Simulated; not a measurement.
Input for the program (plane-wave DFT, PAW):

```yaml
crystal:
  lattice:
    - [4.133132, 2.387488, 0.012673]
    - [0.004101, 4.791314, 4.473385]
    - [4.13825, -2.372925, 4.452545]
  atoms:
    - { symbol: Ru, position: [0.0479284251, 0.2831165875, 0.9511066885] }
    - { symbol: Ru, position: [0.038191793, 0.9648910806, 0.2891014358] }
    - { symbol: Ru, position: [0.5404049924, 0.4524898651, 0.7921717688] }
    - { symbol: Ru, position: [0.5405625692, 0.1249966986, 0.1207714254] }
    - { symbol: Ir, position: [0.5311932584, 0.8029343935, 0.4615544005] }
    - { symbol: Ir, position: [0.9516117117, 0.0491407997, 0.7115380509] }
    - { symbol: Ir, position: [0.4515549394, 0.884119689, 0.8744729859] }
    - { symbol: Ir, position: [0.4591258869, 0.2042892574, 0.5424393708] }
    - { symbol: Pt, position: [0.0378480764, 0.6268180351, 0.6263964426] }
    - { symbol: Pt, position: [0.9581935945, 0.3701430421, 0.3736082717] }
    - { symbol: Pt, position: [0.957505485, 0.7145267023, 0.0417580122] }
    - { symbol: Pt, position: [0.4637603665, 0.5405772197, 0.2013963758] }
basis:
  ecutwfc: 420
kpoints:
  mp_grid: { grid: [8, 6, 6] }
hamiltonian:
  xc: pbe
scf:
  occupations: { method: gaussian, width: 0.1 }
  n_extra_bands: 8
output:
  forces: true
  stress: true
  eigenvalues: true
  populations: true
  dos:
    method: { smearing: { sigma: 0.1, scheme: gaussian } }
    projected: true
    de: 0.02
  write_density: true
  write_potential: true
  elf: true
  volumetric_format: npy
```

Command:
```bash
dft run input.yaml --threads 4 --pin off --max-ram 9216MiB --backend cpu --events-out ev --progress --plain --runs-dir out
```

Method: DFT PBE, scalar-relativistic, plane waves, PAW.

Part of what the program printed, abridged (final results; tables in files aren't shown):

```
SCF 1 converged in 7 iterations: F = -121347.308543 eV  dr2 = 3.43e-8
SCF converged after 7 iterations
Free energy (F): -121347.308543 eV
Harris-Foulkes:  -121347.308543 eV  (|F-HF|=1.47e-8)
Internal energy: -121347.234292 eV  (E = F + TS)
E sigma→0 (E₀):  -121347.271417 eV
Entropy (-TS):   -0.074251 eV (-6.188 meV/atom)
Fermi energy:    23.620488 eV
--- Per-component energies (eV) ---
  E_band       = -1204.851347
  E_kinetic    = 7091.315884
  E_local      = -15538.105993  (includes V_loc(G=0)·N_el)
  E_nonlocal   = 2460.872190
  E_hartree    = 5557.368324
  E_xc         = -2879.445081
  E_vxc        = -3366.344754  (∫ρ·V_xc dr)
  E_paw        = -88551.723289  (= ΣΔE_a)
  E_vpaw       = -2967.318935  (= ΣTr[D̂ρ^β])
  E_aug_tail   = 0.000336  (compensation charges beyond the density's cutoff)
  E_ewald      = -29487.516663
  E_smearing   = -0.074251  (= −TS)
--- Forces (eV/Å), atoms counted from 1 ---
  atom   1  Ru     0.04130693    -0.01739910     0.00363064
  atom   2  Ru     0.00444530     0.06113660     0.01107597
  atom   3  Ru     0.03418308     0.01275463    -0.00057726
  atom   4  Ru     0.01030955     0.01120178     0.01939693
  atom   5  Ir     0.00066291     0.00748684    -0.02739856
  atom   6  Ir    -0.01134161    -0.00832728     0.00370881
  atom   7  Ir    -0.01929343     0.02071423     0.00010591
  atom   8  Ir    -0.03439993    -0.02921036    -0.00382210
  atom   9  Pt     0.00657565     0.00200478     0.00664390
  atom  10  Pt    -0.01843460    -0.01774871    -0.02116680
  atom  11  Pt    -0.01574565    -0.02302907     0.00331244
  atom  12  Pt     0.00172791    -0.01957829     0.00511233
--- Stress (GPa, compression-positive) ---
       -0.021573       0.134756      -0.093253
        0.134756      -0.235262      -0.106435
       -0.093253      -0.106435       0.598743
  P = ⅓ Tr σ = 0.1140 GPa (1.140 kbar)
--- Band table (eV; the first three rows and the last of 148) ---
  k-point 0: bands = ["-75.3611", "-75.3396", "-75.2210", "-75.1798", "-69.2794", "-69.1600", "-69.1490", "-68.8793", "-49.5086", "-49.4576", "-49.4322", "-49.3960", "-29.6469", "-29.6275", "-29.6196", "-29.5906", "-29.5479", "-29.5302", "-29.4860", "-29.4655", "-29.4264", "-29.3965", "-29.3257", "-29.3155", "-26.3135", "-26.1749", "-26.1474", "-26.1319", "-26.0665", "-26.0429", "-25.9993", "-25.9028", "-25.8823", "-25.7338", "-25.7180", "-25.7031", "-19.6862", "-19.5717", "-19.5452", "-19.5328", "-19.5043", "-19.4993", "-19.4658", "-19.4251", "-19.3485", "-19.2970", "-19.2385", "-19.1657", "13.6196", "16.3966", "16.4548", "16.7736", "17.0704", "17.1506", "17.4490", "17.4777", "17.5488", "17 ...
  k-point 1: bands = ["-75.3611", "-75.3396", "-75.2210", "-75.1798", "-69.2794", "-69.1600", "-69.1490", "-68.8793", "-49.5086", "-49.4576", "-49.4322", "-49.3960", "-29.6463", "-29.6280", "-29.6176", "-29.5903", "-29.5508", "-29.5301", "-29.4876", "-29.4628", "-29.4263", "-29.3968", "-29.3313", "-29.3102", "-26.3134", "-26.1742", "-26.1467", "-26.1320", "-26.0663", "-26.0435", "-25.9994", "-25.9035", "-25.8822", "-25.7338", "-25.7181", "-25.7033", "-19.6867", "-19.5714", "-19.5472", "-19.5317", "-19.5041", "-19.4980", "-19.4654", "-19.4248", "-19.3487", "-19.2972", "-19.2395", "-19.1657", "13.7713", "16.4049", "16.4715", "16.6648", "16.9418", "17.2442", "17.4775", "17.5139", "17.6445", "17 ...
  k-point 2: bands = ["-75.3611", "-75.3397", "-75.2210", "-75.1798", "-69.2794", "-69.1600", "-69.1490", "-68.8793", "-49.5087", "-49.4575", "-49.4322", "-49.3959", "-29.6452", "-29.6293", "-29.6128", "-29.5889", "-29.5587", "-29.5295", "-29.4896", "-29.4584", "-29.4261", "-29.3972", "-29.3380", "-29.3043", "-26.3132", "-26.1729", "-26.1453", "-26.1324", "-26.0659", "-26.0447", "-25.9996", "-25.9049", "-25.8821", "-25.7336", "-25.7181", "-25.7037", "-19.6877", "-19.5706", "-19.5506", "-19.5298", "-19.5037", "-19.4957", "-19.4646", "-19.4242", "-19.3490", "-19.2976", "-19.2416", "-19.1657", "14.2035", "15.7708", "16.6220", "16.7238", "17.2163", "17.3931", "17.4390", "17.5903", "17.6501", "17 ...
  k-point 147: bands = ["-75.3608", "-75.3394", "-75.2215", "-75.1798", "-69.2778", "-69.1616", "-69.1491", "-68.8793", "-49.4863", "-49.4563", "-49.4518", "-49.4002", "-29.6582", "-29.6152", "-29.6090", "-29.5972", "-29.5570", "-29.5191", "-29.4895", "-29.4395", "-29.4169", "-29.3884", "-29.3794", "-29.3069", "-26.2971", "-26.1977", "-26.1552", "-26.0883", "-26.0455", "-26.0317", "-26.0126", "-25.9315", "-25.9049", "-25.7319", "-25.7183", "-25.7041", "-19.6618", "-19.6579", "-19.5258", "-19.5107", "-19.4783", "-19.4713", "-19.4323", "-19.4183", "-19.3189", "-19.3027", "-19.2558", "-19.2481", "15.8604", "15.8954", "16.5687", "16.5814", "16.6665", "16.7047", "17.3636", "17.4046", "17.5401", " ...
--- Löwdin populations: 12 sites ---
  site symbol q [e]
     0     Ru     15.9886
     1     Ru     16.0257
     2     Ru     16.0419
     3     Ru     16.0164
     4     Ir     16.7731
     5     Ir     16.6885
     6     Ir     16.7167
     7     Ir     16.7158
     8     Pt     17.8291
     9     Pt     17.7767
    10     Pt     17.7849
    11     Pt     17.8119
  spilling = 0.008974 (of n_electrons = 204.000000)
```

The calculation finished and met its thresholds.

Time: 2 min on 4 threads of Arm Neoverse V2, on a shared host, peak memory 2.1 GiB.

Spin–orbit coupling is left out, which can shift energies with elements as heavy as these.